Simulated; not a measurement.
# InP: computed DOS

```
In P
1.0
     4.20694    0.00000    0.00000
    -2.10347    3.64332    0.00000
     0.00000    0.00000    6.90318
In P
2 2
Direct
  0.33333 0.66667 0.00063
  0.66667 0.33333 0.50063
  0.33333 0.66667 0.37537
  0.66667 0.33333 0.87537
```

The conventional cell has a = 4.207 Å, b = 4.207 Å, c = 6.903 Å, α = 90.00°, β = 90.00°, γ = 120.00°. In (atom 1) is surrounded by 4 P at 2.58 to 2.59 Å. Around P (atom 3) lie 4 In at 2.58 to 2.59 Å.

The cell was built from the wurtzite type and relaxed in the same program, and has space group P6_3mc; it needn't be a known or the stable phase.

Spin–orbit coupling is left out, though it moves levels of the heavy atoms by tenths of an eV or more.

The calculation used DFT, PBE, all-electron LAPW, scalar-relativistic.

Settings: a Γ-centred 11×11×6 k mesh, Fermi–Dirac smearing of 0.05 eV, basis error target 0.5 meV/atom, no spin polarisation.

States per eV and cell, averaged over 0.6 eV, from -11.1 to 3.7 eV, with energies (bin centres) from the valence-band top; empty bins are left out. The partial columns, the largest 5 alone, are projections on Löwdin-orthogonalised atomic shells (those that the program's projection atoms carry: the occupied ones and, for some elements, an empty d or f shell; other empty shells have no column), summed over atoms of an element. Weights on diffuse s and p shells depend on that basis and aren't pure angular character.

```tsv
E (eV)	total	P 3p	In 5p	In 5s	P 3s	In 4d
-10.9	0.53	0.01	0.08	0.14	0.28	0.01
-10.3	1.21	0.03	0.25	0.22	0.66	0.04
-9.7	2.63	0.06	0.56	0.31	1.58	0.11
-9.1	2.30	0.02	0.54	0.09	1.53	0.12
-5.5	2.47	1.12	0.14	1.12	0.05	0.01
-4.9	1.91	0.87	0.14	0.74	0.13	0.01
-4.3	0.97	0.45	0.07	0.32	0.11	0.01
-3.7	0.64	0.31	0.08	0.16	0.08	0.01
-3.1	1.82	1.03	0.56	0.14	0.06	0.01
-2.5	2.53	1.56	0.78	0.11	0.05	0.02
-1.9	3.39	2.27	0.94	0.09	0.04	0.03
-1.3	4.22	3.07	1.00	0.06	0.03	0.04
-0.7	1.72	1.36	0.31	0.01	0.01	0.02
-0.1	0.33	0.28	0.04	0.00	0.00	0.01
1.1	0.03	0.01	0.00	0.01	0.01	0.00
1.7	0.79	0.15	0.22	0.22	0.14	0.00
2.3	3.34	0.77	0.93	0.92	0.47	0.01
2.9	2.07	0.61	0.54	0.52	0.19	0.00
3.5	1.84	0.48	0.72	0.28	0.09	0.00
```

Task: Which of the resolved shells contributes most in the top eV of the valence band?

Result: P 3p, with 80 % of all states there; In 5p follows with 17 %.

The run behind this (4 atoms in its input) took 2.4 min on one thread (processor not recorded). The program was a development build.
